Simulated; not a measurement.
**Mo2C: a trial structure relaxed**

Aim: relax a trial structure of Mo2C and see where it ends.

Program: an electronic-structure code. Level of theory: DFT PBE, scalar-relativistic, plane waves, PAW. These are calculated values, not measurements.

2 further runs of the same task are left out: 1 that didn't finish, 1 set aside as unsound or not needed.

## Step 1: The starting structure

It takes space group Pn-3m (No. 224, cubic). The conventional cell has a = 4.747 Å, b = 4.747 Å, c = 4.747 Å, α = 90.00°, β = 90.00°, γ = 90.00°. Mo (site symmetry -3m) has 2 C at 2.06 Å as nearest neighbours. C (site symmetry -43m) is surrounded by 4 Mo at 2.06 Å.

Structure file:

```
Mo C
1.0
     4.74672    0.00000    0.00000
     0.00000    4.74672    0.00000
     0.00000    0.00000    4.74672
Mo C
4 2
Direct
  0.25000 0.25000 0.25000
  0.75000 0.75000 0.25000
  0.25000 0.75000 0.75000
  0.75000 0.25000 0.75000
  0.00000 0.00000 0.00000
  0.50000 0.50000 0.50000
```

Recipe of the guess: species swapped into a database cell of Pb2O (Pn-3m, No. 224), with Mo on the Pb sites and C on the O sites. Lengths come from tabulated atomic sizes and are only a guess.

## Step 2: Probe: one point on a coarse mesh

input.yaml

```yaml
crystal:
  lattice:
    - [4.74672362, 0.0, 0.0]
    - [0.0, 4.74672362, 0.0]
    - [0.0, 0.0, 4.74672362]
  atoms:
    - { symbol: Mo, position: [0.25, 0.25, 0.25] }
    - { symbol: Mo, position: [0.75, 0.75, 0.25] }
    - { symbol: Mo, position: [0.25, 0.75, 0.75] }
    - { symbol: Mo, position: [0.75, 0.25, 0.75] }
    - { symbol: C, position: [0.0, 0.0, 0.0] }
    - { symbol: C, position: [0.5, 0.5, 0.5] }
basis:
  ecutwfc: 420
kpoints:
  mp_grid: { grid: [4, 4, 4] }
hamiltonian:
  xc: pbe
scf:
  occupations: { method: gaussian, width: 0.1 }
  lower_state_search: "off"
output:
  forces: true
  stress: true
  eigenvalues: true
```

The run is started by

```
dft run input.yaml --threads 1 --pin off --max-ram 2560MiB --backend cpu --events-out ev --progress --plain --runs-dir out
```

The log of the run, cut to the lines that bear on the results:

```text
Warning: RAYON_NUM_THREADS=1 ignored (pool sized by the plan → 1); use --threads N
[...]
Pseudopotentials: kind: paw
Pseudopotential: Mo, paw, valence charge 14, recommended cutoff 420 eV (normal), Mo.paw
Pseudopotential: C, paw, valence charge 4, recommended cutoff 420 eV (normal), C.paw
Functional definition: PBE
[...]
Crystal: 6 atoms, lattice volume = 106.950 Å³
Basis set: ecut = 420 eV, 2103 PW (Γ), exchange–correlation on 64×64×64 points (8 copies of the dense FFT grid, shifted against one another)
Bands: 39, of which v1, the nominal top of the filled ones, is band 32 counted from 1 (31 counted from 0)
Symmetry: 48 space group operations
Space group: Pn-3m (ITA 224), of the structure as read, at distance tolerance 4.7e-5 Å
k-points: 10 of 64
[...]
SCF iter   1: F=—  HF=-20318.568635 eV  |F-HF|=—  |Δ(HF+E_count)|=         —  Δρ=8.78e-3  dr2=4.25e-2  ethr=1.77e-3  ⟨swp⟩=4.9  Hψ=1346  notcnv=0
[...]
SCF iter   7: F=-20318.561658 eV  HF=-20318.561658 eV  |F-HF|=1.23e-8  |Δ(HF+E_count)|=   1.96e-7  Δρ=3.79e-6  dr2=8.46e-9  ethr=1.56e-10  ⟨swp⟩=7.4  Hψ=1391  notcnv=0
[...]
SCF converged after 7 iterations
Free energy (F): -20318.561658 eV
[...]
E sigma→0 (E₀):  -20318.548489 eV
Entropy (-TS):   -0.026337 eV (-4.389 meV/atom)
Fermi energy:    12.349594 eV
[...]
--- Forces (eV/Å), atoms counted from 1 ---
  atom   1  Mo     0.00000000    -0.00000000    -0.00000000
  atom   2  Mo     0.00000000    -0.00000000    -0.00000000
  atom   3  Mo     0.00000000    -0.00000000     0.00000000
  atom   4  Mo     0.00000000    -0.00000000    -0.00000000
  atom   5  C      0.00000000     0.00000000    -0.00000000
  atom   6  C      0.00000000    -0.00000000     0.00000000
[...]
--- Stress (GPa, compression-positive) ---
      -24.396085       0.000000       0.000000
        0.000000     -24.396085      -0.000000
        0.000000       0.000000     -24.396085
  P = ⅓ Tr σ = -24.3961 GPa (-243.961 kbar)
--- Band table (eV; the first three rows and the last of 10) ---
[...]
```

Run time: 1.2 s. Hardware: 1 thread of Intel Xeon 6975P-C (Granite Rapids), shared host; peak memory 0.38 GiB.

Read-out: pressure -24.4 GPa, largest force 0.00 eV/Å, gap on this mesh none (metal). A guess like this is first relaxed loosely on the coarse mesh.

## Step 3: Coarse relaxation

Edit input.yaml of step 2 so:

```diff
@@ -25 +25,6 @@
   eigenvalues: true
+relax:
+  adjacent_minimum: "off"
+  f_tol: 0.04
+  max_steps: 70
+  cell: { stress_tol: 0.4 }
```

The run is started by

```
dft run input.yaml --threads 1 --pin off --max-ram 2560MiB --backend cpu --events-out ev --progress --plain --runs-dir out
```

The log of the run:

```text
Warning: RAYON_NUM_THREADS=1 ignored (pool sized by the plan → 1); use --threads N
Engine: dft, x86_64-unknown-linux-gnu
[... 4 set-up lines as earlier in the session ...]
  parameter kappa = 0.804
  parameter beta = 0.06672455060314922
  exchange = pbe_x(kappa = kappa, mu = beta*pi^2/3)
  correlation = pbe_c(beta = beta)
Crystal: 6 atoms, lattice volume = 106.950 Å³
Basis set: ecut = 420 eV, 2103 PW (Γ), exchange–correlation on 64×64×64 points (8 copies of the dense FFT grid, shifted against one another)
Bands: 39, of which v1, the nominal top of the filled ones, is band 32 counted from 1 (31 counted from 0)
[... 2 set-up lines as earlier in the session ...]
k-points: 10 of 64
Non-local potential: Mo, projectors of the file, l = 0: 3, l = 1: 2, l = 2: 2, l = 3: 1
Non-local potential: C, projectors of the file, l = 0: 2, l = 1: 2, l = 2: 1
PAW form: soft (Blöchl's): semilocal exchange-correlation on the pseudo side does not see the compensation charge
PAW one-centre angular grid: Mo, 590 points (default); XC on 64 Gauss nodes
PAW one-centre angular grid: C, 110 points (default); XC on 64 Gauss nodes
Initial density: superposition of atomic densities (neutral atoms: chi_scale 0, normalization atom), corrected by the library's trained network
Initial wavefunctions: pseudopotential atomic-orbital guess
Functional: x = pbe(κ = 0.804, μ = 0.2195149727645171), c = pbe(β = 0.06672455060314922)
SCF iter   1: F=—  HF=-20318.568635 eV  |F-HF|=—  |Δ(HF+E_count)|=         —  Δρ=8.78e-3  dr2=4.25e-2  ethr=1.77e-3  ⟨swp⟩=4.9  Hψ=1344  notcnv=0
preconditioner: auto → Resta (q_TF=auto, 2.505 Å⁻¹)  ε∞=23.1  [insulator: Δε(μ)=0.126 eV  Ē_g=4.324 eV  σ=0.100 eV  W_gap=0.55  n_scr=26 (ndim 8)  ℏωp=20.3 eV  f_vac=0.000  D(μ)=5.21/eV (n_scr^D=56)  ε∞_Penn≈23.1]
SCF iter   2: F=—  HF=-20318.562617 eV  |F-HF|=—  |Δ(HF+E_count)|=   6.02e-3  Δρ=4.50e-3  dr2=1.13e-2  ethr=6.64e-5  ⟨swp⟩=1.9  Hψ=520  notcnv=0
SCF iter   3: F=—  HF=-20318.561455 eV  |F-HF|=—  |Δ(HF+E_count)|=   1.16e-3  Δρ=7.32e-4  dr2=5.45e-4  ethr=1.77e-5  ⟨swp⟩=2.0  Hψ=500  notcnv=0
SCF iter   4: F=—  HF=-20318.561423 eV  |F-HF|=—  |Δ(HF+E_count)|=   3.19e-5  Δρ=2.35e-4  dr2=8.00e-5  ethr=8.52e-7  ⟨swp⟩=2.2  Hψ=494  notcnv=0
SCF iter   5: F=—  HF=-20318.561656 eV  |F-HF|=—  |Δ(HF+E_count)|=   2.32e-4  Δρ=8.55e-5  dr2=6.21e-6  ethr=1.25e-7  ⟨swp⟩=2.2  Hψ=536  notcnv=0
SCF iter   6: F=—  HF=-20318.561658 eV  |F-HF|=—  |Δ(HF+E_count)|=   1.88e-6  Δρ=1.72e-5  dr2=2.11e-7  ethr=9.70e-9  ⟨swp⟩=2.3  Hψ=515  notcnv=0
SCF iter   7: F=-20318.561658 eV  HF=-20318.561658 eV  |F-HF|=1.22e-8  |Δ(HF+E_count)|=   2.00e-7  Δρ=3.73e-6  dr2=8.18e-9  ethr=1.56e-10  ⟨swp⟩=7.4  Hψ=1388  notcnv=0
SCF 1 converged in 7 iterations: F = -20318.561658 eV  dr2 = 8.18e-9
relax step   1: F+E_penalty+E_count = -20318.56165772 eV  Δ(F+E_penalty+E_count) = +0.000e0 eV  max|allowed force component| = 1.079e-17 eV/Å  Δτ_max = 0.0000 Å  P = -24.396 GPa  Ω = 106.950 Å³  (7 SCF iters, dr2 threshold 1.00e-7 eV, accepted)
Crystal: 6 atoms, lattice volume = 92.414 Å³
Basis set: ecut = 420 eV, 1839 PW (Γ), exchange–correlation on 64×64×64 points (8 copies of the dense FFT grid, shifted against one another)
Initial density: handed on by an earlier stage of this run
Initial wavefunctions: those handed on with the density
iter 1 solved again at ethr=2.00e-3 eV; its pass at ethr=3.10e-3 eV (dr2=1.28e0 eV) is discarded
SCF iter   1: F=—  HF=-20320.283202 eV  |F-HF|=—  |Δ(HF+E_count)|=         —  Δρ=3.15e-2  dr2=1.28e0  ethr=2.00e-3  ⟨swp⟩=1.0  Hψ=2144  notcnv=0
preconditioner: auto → Resta (q_TF=auto, 2.566 Å⁻¹)  ε∞=18.8  [insulator: Δε(μ)=0.138 eV  Ē_g=5.175 eV  σ=0.100 eV  W_gap=0.53  n_scr=26 (ndim 8)  ℏωp=21.9 eV  f_vac=0.000  D(μ)=4.37/eV (n_scr^D=32)  ε∞_Penn≈18.8]
SCF iter   2: F=—  HF=-20320.034480 eV  |F-HF|=—  |Δ(HF+E_count)|=   2.49e-1  Δρ=9.45e-3  dr2=1.09e-1  ethr=2.00e-3  ⟨swp⟩=2.0  Hψ=608  notcnv=0
SCF iter   3: F=—  HF=-20320.015176 eV  |F-HF|=—  |Δ(HF+E_count)|=   1.93e-2  Δρ=2.29e-3  dr2=2.24e-3  ethr=1.71e-4  ⟨swp⟩=2.0  Hψ=558  notcnv=0
SCF iter   4: F=—  HF=-20320.015847 eV  |F-HF|=—  |Δ(HF+E_count)|=   6.72e-4  Δρ=3.04e-4  dr2=5.88e-5  ethr=3.50e-6  ⟨swp⟩=3.0  Hψ=694  notcnv=0
SCF iter   5: F=—  HF=-20320.015904 eV  |F-HF|=—  |Δ(HF+E_count)|=   5.60e-5  Δρ=6.10e-5  dr2=2.11e-6  ethr=9.19e-8  ⟨swp⟩=2.9  Hψ=738  notcnv=0
SCF iter   6: F=-20320.015903 eV  HF=-20320.015903 eV  |F-HF|=1.74e-8  |Δ(HF+E_count)|=   4.26e-7  Δρ=1.55e-5  dr2=1.61e-7  ethr=9.37e-10  ⟨swp⟩=7.7  Hψ=1684  notcnv=0
SCF 2 converged in 6 iterations: F = -20320.015903 eV  dr2 = 1.61e-7
relax step   2: F+E_penalty+E_count = -20320.01590309 eV  Δ(F+E_penalty+E_count) = -1.454e0 eV  max|allowed force component| = 1.110e-16 eV/Å  Δτ_max = 0.0000 Å  P = -4.589 GPa  Ω = 92.414 Å³  energy of the carried Pulay correction = +1.159e-2 eV  (6 SCF iters, dr2 threshold 6.00e-7 eV, accepted)
Crystal: 6 atoms, lattice volume = 89.596 Å³
Basis set: ecut = 420 eV, 1743 PW (Γ), exchange–correlation on 64×64×64 points (8 copies of the dense FFT grid, shifted against one another)
iter 1 solved again at ethr=9.61e-5 eV; its pass at ethr=3.10e-3 eV (dr2=6.15e-2 eV) is discarded
SCF iter   1: F=—  HF=-20320.059292 eV  |F-HF|=—  |Δ(HF+E_count)|=         —  Δρ=7.15e-3  dr2=6.37e-2  ethr=9.61e-5  ⟨swp⟩=1.0  Hψ=1789  notcnv=0
preconditioner: auto → Resta (q_TF=auto, 2.580 Å⁻¹)  ε∞=19.4  [insulator: Δε(μ)=0.160 eV  Ē_g=5.171 eV  σ=0.100 eV  W_gap=0.62  n_scr=26 (ndim 8)  ℏωp=22.2 eV  f_vac=0.000  D(μ)=4.55/eV (n_scr^D=32)  ε∞_Penn≈19.4]
SCF iter   2: F=—  HF=-20320.047061 eV  |F-HF|=—  |Δ(HF+E_count)|=   1.22e-2  Δρ=2.27e-3  dr2=6.21e-3  ethr=9.61e-5  ⟨swp⟩=2.0  Hψ=509  notcnv=0
SCF iter   3: F=—  HF=-20320.045928 eV  |F-HF|=—  |Δ(HF+E_count)|=   1.13e-3  Δρ=4.87e-4  dr2=1.00e-4  ethr=9.71e-6  ⟨swp⟩=2.0  Hψ=535  notcnv=0
SCF iter   4: F=—  HF=-20320.045975 eV  |F-HF|=—  |Δ(HF+E_count)|=   4.71e-5  Δρ=6.96e-5  dr2=2.57e-6  ethr=1.56e-7  ⟨swp⟩=2.8  Hψ=697  notcnv=0
iter 5 did not close the SCF: its close was put off for the readings that it lacked (scf_convergence_deferred on its scf_iter line)
SCF iter   5: F=-20320.045976 eV  HF=-20320.045976 eV  |F-HF|=2.37e-9  |Δ(HF+E_count)|=   5.99e-7  Δρ=1.05e-5  dr2=6.36e-8  ethr=4.01e-9  ⟨swp⟩=2.0  Hψ=524  notcnv=0
SCF iter   6: F=-20320.045976 eV  HF=-20320.045976 eV  |F-HF|=1.86e-10  |Δ(HF+E_count)|=   1.55e-9  Δρ=2.97e-6  dr2=6.18e-9  ethr=9.94e-11  ⟨swp⟩=1.7  Hψ=1188  notcnv=0
SCF 3 converged in 6 iterations: F = -20320.045976 eV  dr2 = 6.18e-9
relax step   3: F+E_penalty+E_count = -20320.04597602 eV  Δ(F+E_penalty+E_count) = -3.007e-2 eV  max|allowed force component| = 7.864e-17 eV/Å  Δτ_max = 0.0000 Å  P = +1.616 GPa  Ω = 89.596 Å³  energy of the carried Pulay correction = +1.403e-2 eV  (6 SCF iters, dr2 threshold 6.00e-7 eV, accepted)
Crystal: 6 atoms, lattice volume = 90.313 Å³
Basis set: ecut = 420 eV, 1791 PW (Γ), exchange–correlation on 64×64×64 points (8 copies of the dense FFT grid, shifted against one another)
iter 1 solved again at ethr=7.58e-6 eV; its pass at ethr=3.10e-3 eV (dr2=4.85e-3 eV) is discarded
SCF iter   1: F=—  HF=-20320.049690 eV  |F-HF|=—  |Δ(HF+E_count)|=         —  Δρ=1.85e-3  dr2=4.32e-3  ethr=7.58e-6  ⟨swp⟩=2.6  Hψ=1703  notcnv=0
preconditioner: auto → Resta (q_TF=auto, 2.576 Å⁻¹)  ε∞=19.9  [insulator: Δε(μ)=0.143 eV  Ē_g=5.081 eV  σ=0.100 eV  W_gap=0.56  n_scr=26 (ndim 8)  ℏωp=22.1 eV  f_vac=0.000  D(μ)=4.34/eV (n_scr^D=32)  ε∞_Penn≈19.9]
SCF iter   2: F=—  HF=-20320.048855 eV  |F-HF|=—  |Δ(HF+E_count)|=   8.35e-4  Δρ=6.01e-4  dr2=4.44e-4  ethr=6.74e-6  ⟨swp⟩=2.0  Hψ=509  notcnv=0
SCF iter   3: F=—  HF=-20320.048799 eV  |F-HF|=—  |Δ(HF+E_count)|=   5.60e-5  Δρ=1.25e-4  dr2=6.34e-6  ethr=6.94e-7  ⟨swp⟩=2.0  Hψ=535  notcnv=0
iter 4 did not close the SCF: its close was put off for the readings that it lacked (scf_convergence_deferred on its scf_iter line)
SCF iter   4: F=-20320.048801 eV  HF=-20320.048801 eV  |F-HF|=1.98e-8  |Δ(HF+E_count)|=   2.01e-6  Δρ=1.77e-5  dr2=2.14e-7  ethr=9.91e-9  ⟨swp⟩=2.9  Hψ=705  notcnv=0
iter 5 did not close the SCF: its close was put off for the readings that it lacked (scf_convergence_deferred on its scf_iter line)
SCF iter   5: F=-20320.048801 eV  HF=-20320.048801 eV  |F-HF|=1.39e-9  |Δ(HF+E_count)|=   3.13e-8  Δρ=2.58e-6  dr2=4.98e-9  ethr=3.34e-10  ⟨swp⟩=2.0  Hψ=547  notcnv=0
SCF iter   6: F=-20320.048801 eV  HF=-20320.048801 eV  |F-HF|=2.91e-11  |Δ(HF+E_count)|=  9.09e-11  Δρ=6.64e-7  dr2=3.11e-10  ethr=7.77e-12  ⟨swp⟩=1.1  Hψ=1147  notcnv=0
SCF 4 converged in 6 iterations: F = -20320.048801 eV  dr2 = 3.11e-10
relax step   4: F+E_penalty+E_count = -20320.04880106 eV  Δ(F+E_penalty+E_count) = -2.825e-3 eV  max|allowed force component| = 2.930e-17 eV/Å  Δτ_max = 0.0000 Å  P = -0.060 GPa  Ω = 90.313 Å³  energy of the carried Pulay correction = +1.341e-2 eV  (6 SCF iters, dr2 threshold 6.00e-7 eV, accepted)
Basis set: ecut = 420 eV, 1791 PW (Γ), exchange–correlation on 60×60×60 points (8 copies of the dense FFT grid, shifted against one another)
Initial wavefunctions: pseudopotential atomic-orbital guess (no wavefunctions were taken with the density)
iter 1 solved again at ethr=1.11e-7 eV; its pass at ethr=3.10e-3 eV (dr2=7.14e-5 eV) is discarded
SCF iter   1: F=—  HF=-20320.041168 eV  |F-HF|=—  |Δ(HF+E_count)|=         —  Δρ=4.13e-4  dr2=2.30e-5  ethr=1.11e-7  ⟨swp⟩=3.4  Hψ=2360  notcnv=0
preconditioner: auto → Resta (q_TF=auto, 2.576 Å⁻¹)  ε∞=19.8  [insulator: Δε(μ)=0.147 eV  Ē_g=5.092 eV  σ=0.100 eV  W_gap=0.57  n_scr=26 (ndim 8)  ℏωp=22.1 eV  f_vac=0.000  D(μ)=4.40/eV (n_scr^D=32)  ε∞_Penn≈19.8]
SCF iter   2: F=—  HF=-20320.041012 eV  |F-HF|=—  |Δ(HF+E_count)|=   1.57e-4  Δρ=2.17e-4  dr2=5.34e-6  ethr=3.59e-8  ⟨swp⟩=2.2  Hψ=486  notcnv=0
SCF iter   3: F=—  HF=-20320.041019 eV  |F-HF|=—  |Δ(HF+E_count)|=   7.67e-6  Δρ=2.10e-5  dr2=6.40e-8  ethr=8.34e-9  ⟨swp⟩=2.6  Hψ=685  notcnv=0
iter 4 did not close the SCF: its close was put off for the readings that it lacked (scf_convergence_deferred on its scf_iter line)
SCF iter   4: F=-20320.041020 eV  HF=-20320.041020 eV  |F-HF|=0.00e0  |Δ(HF+E_count)|=   8.80e-8  Δρ=2.31e-6  dr2=2.25e-9  ethr=1.00e-10  ⟨swp⟩=2.7  Hψ=691  notcnv=0
iter 5 did not close the SCF: its close was put off for the readings that it lacked (scf_convergence_deferred on its scf_iter line)
SCF iter   5: F=-20320.041020 eV  HF=-20320.041020 eV  |F-HF|=7.28e-12  |Δ(HF+E_count)|=  4.26e-10  Δρ=2.26e-7  dr2=3.13e-11  ethr=3.51e-12  ⟨swp⟩=2.0  Hψ=523  notcnv=0
SCF iter   6: F=-20320.041020 eV  HF=-20320.041020 eV  |F-HF|=3.64e-12  |Δ(HF+E_count)|=    0.00e0  Δρ=4.73e-8  dr2=1.14e-12  ethr=1.00e-12  ⟨swp⟩=2.0  Hψ=1004  notcnv=0
SCF 5 converged in 6 iterations: F = -20320.041020 eV  dr2 = 1.14e-12
relax step   5: F+E_penalty+E_count = -20320.04101951 eV  Δ(F+E_penalty+E_count) = +7.782e-3 eV  max|allowed force component| = 4.009e-17 eV/Å  Δτ_max = 0.0000 Å  P = -0.157 GPa  Ω = 90.313 Å³  stress off target by 1.57e-1 GPa  SCF on the basis re-selected at this cell (its energy is not comparable with the rows above)  (6 SCF iters)
basis re-selected at this cell: Δ(F+E_penalty+E_count) = +7.782e-3 eV, ΔP = -0.097 GPa vs the last step (what re-selecting the basis moved, of the pressure what is left beyond the Pulay correction that the steps carried, after the strain that the cell walked since its last selection, with what the two solves' SCF thresholds leave and, on support functions, any second-order correction that the steps lacked; it is no measure of the basis error at this ecutwfc). The dense FFT grid was sized anew with the basis: this SCF ran on 30×30×30 points, the steps before it on 32×32×32, so part of this shift can come from that change (see relax.cell in the input reference). This SCF's stress stands 1.57e-1 GPa from its target on what of the cell is left free (relax.cell.stress_tol is 4.00e-1 GPa) and its largest allowed force component is 4.01e-17 eV/Å (relax.f_tol is 4.00e-2 eV/Å): within both
SCF converged after 6 iterations
Free energy (F): -20320.041020 eV
Harris-Foulkes:  -20320.041020 eV  (|F-HF|=3.64e-12)
Internal energy: -20320.019028 eV  (E = F + TS)
E sigma→0 (E₀):  -20320.030024 eV
Entropy (-TS):   -0.021992 eV (-3.665 meV/atom)
Fermi energy:    15.368007 eV
--- Per-component energies (eV) ---
  E_band       = -473.672822
  E_kinetic    = 1934.447546
  E_local      = -4201.814694  (includes V_loc(G=0)·N_el)
  E_nonlocal   = 627.221852
  E_hartree    = 1390.912727
  E_xc         = -825.099744
  E_vxc        = -1028.290020  (∫ρ·V_xc dr)
  E_paw        = -13002.255414  (= ΣΔE_a)
  E_vpaw       = -587.063193  (= ΣTr[D̂ρ^β])
  E_aug_tail   = 0.000286  (compensation charges beyond the density's cutoff)
  E_ewald      = -6243.431585
  E_smearing   = -0.021992  (= −TS)
  E_closure    = -0.000000  (closes the sum)
  Σ components = -20320.041020   (vs F -20320.041020, Δ=0.00e0)
--- Forces (eV/Å), atoms counted from 1 ---
  atom   1  Mo    -0.00000000    -0.00000000    -0.00000000
  atom   2  Mo     0.00000000     0.00000000    -0.00000000
  atom   3  Mo     0.00000000    -0.00000000     0.00000000
  atom   4  Mo     0.00000000     0.00000000    -0.00000000
  atom   5  C     -0.00000000    -0.00000000    -0.00000000
  atom   6  C      0.00000000     0.00000000     0.00000000
  max |Σ_I F_I| component: 2.78e-17 eV/Å
--- Stress (GPa, compression-positive) ---
       -0.157292      -0.000000      -0.000000
       -0.000000      -0.157292       0.000000
       -0.000000       0.000000      -0.157292
  P = ⅓ Tr σ = -0.1573 GPa (-1.573 kbar)
--- Band table (eV; the first three rows and the last of 10) ---
  k-point 0: bands = ["-45.7987", "-45.7220", "-45.7220", "-45.7220", "-20.5731", "-20.1329", "-20.1329", "-20.1329", "-19.8846", "-19.8846", "-19.6405", "-19.6405", "-19.6405", "-19.5347", "-19.5347", "-19.5347", "2.5621", "6.8232", "8.8073", "8.8073", "8.8073", "10.5532", "12.2151", "12.2151", "12.9748", "12.9748", "12.9748", "14.7667", "14.7667", "14.7667", "15.9899", "15.9899", "16.6681", "16.6681", "16.6681", "17.2816", "17.2816", "17.2816", "17.4900"]
  k-point 1: bands = ["-45.7875", "-45.7333", "-45.7220", "-45.7220", "-20.5093", "-20.1976", "-20.1283", "-20.1283", "-19.8494", "-19.8377", "-19.6768", "-19.6317", "-19.6317", "-19.5911", "-19.5510", "-19.5510", "2.9945", "5.7389", "9.2695", "9.2695", "9.7718", "10.9843", "12.1148", "12.2116", "12.2116", "12.5872", "13.0060", "14.4500", "14.6155", "14.6155", "15.4039", "15.6962", "16.1624", "16.1655", "16.6554", "16.6554", "16.7691", "17.1214", "17.5330"]
  k-point 2: bands = ["-45.7604", "-45.7604", "-45.7219", "-45.7219", "-20.3539", "-20.3539", "-20.1236", "-20.1236", "-19.7637", "-19.7637", "-19.7191", "-19.7191", "-19.6158", "-19.6158", "-19.5743", "-19.5743", "4.1682", "4.1682", "10.3138", "10.3138", "10.8159", "10.8159", "11.0814", "11.0814", "12.3771", "12.3771", "13.6767", "13.6767", "14.4371", "14.4371", "15.2403", "15.2403", "15.7628", "15.7628", "16.3807", "16.3807", "16.6185", "16.6185", "17.4438"]
  k-point 9: bands = ["-45.7478", "-45.7387", "-45.7387", "-45.7387", "-20.5976", "-20.1753", "-20.1753", "-20.1753", "-19.8096", "-19.8096", "-19.8096", "-19.5547", "-19.5547", "-19.5463", "-19.5463", "-19.5463", "2.8419", "6.5715", "9.3116", "9.3116", "9.3116", "12.2103", "12.2103", "12.2103", "13.0144", "13.0144", "13.0144", "13.9707", "13.9707", "14.6496", "14.6496", "14.6496", "16.4593", "16.4593", "16.4593", "17.3081", "17.3081", "17.3081", "17.6185"]
--- Relaxed structure (4 steps of the walk, 4 accepted, 1 SCFs on fresh bases) ---
  F+E_penalty+E_count = -20320.04101951 eV   max|allowed force component| = 4.009e-17 eV/Å   (the final SCF, on the basis selected at the relaxed cell)
  cell:  # Å, volume = 90.3134 Å³
    - [4.486600216179444, -7.703719777548943e-34, 2.5679065925163142e-33]
    - [2.5679065925163142e-33, 4.486600216179443, -2.5679065925163143e-34]
    - [3.3382785702712086e-33, 0.0, 4.486600216179443]
  atoms:
    - { symbol: Mo, position: [0.25, 0.25, 0.25] }
    - { symbol: Mo, position: [0.7499999999999999, 0.75, 0.25] }
    - { symbol: Mo, position: [0.25, 0.75, 0.75] }
    - { symbol: Mo, position: [0.7499999999999999, 0.25, 0.75] }
    - { symbol: C, position: [4.6500259553501276e-34, -9.580989488390141e-35, -1.1168314318261383e-34] }
    - { symbol: C, position: [0.5, 0.5, 0.5] }
```

It took 6.7 s on 1 thread of Intel Xeon 6975P-C (Granite Rapids), shared host; peak memory 0.4 GiB.

Relaxation path:

```
step  E - E(step 1) (eV/cell)  largest force component (eV/Å)  pressure (GPa)  volume (Å³)
   1                   0.0000                          0.0000          -24.40       106.95
   2                  -1.4542                          0.0000           -4.59        92.41
   3                  -1.4843                          0.0000            1.62        89.60
   4                  -1.4871                          0.0000           -0.06        90.31
   5                  -1.4794                          0.0000           -0.16        90.31
```

Step 1 is the start. Step 5 repeats the geometry before it on a plane-wave basis chosen anew for that cell, so its energy need not be comparable with the rows above.

|  | before | after | change |
| --- | --- | --- | --- |
| a (Å) | 4.747 | 4.487 | -5.5 % |
| b (Å) | 4.747 | 4.487 | -5.5 % |
| c (Å) | 4.747 | 4.487 | -5.5 % |
| volume (Å³/atom) | 17.83 | 15.05 | -15.6 % |
| shortest distance (Å) | 2.055 | 1.943 | -5.5 % |
| space group (0.01 Å) | Pn-3m | Pn-3m | same |

Forces and stress were held to the start's 48 operations: a distortion of lower symmetry was not tested.

[end of part 1 of 2]
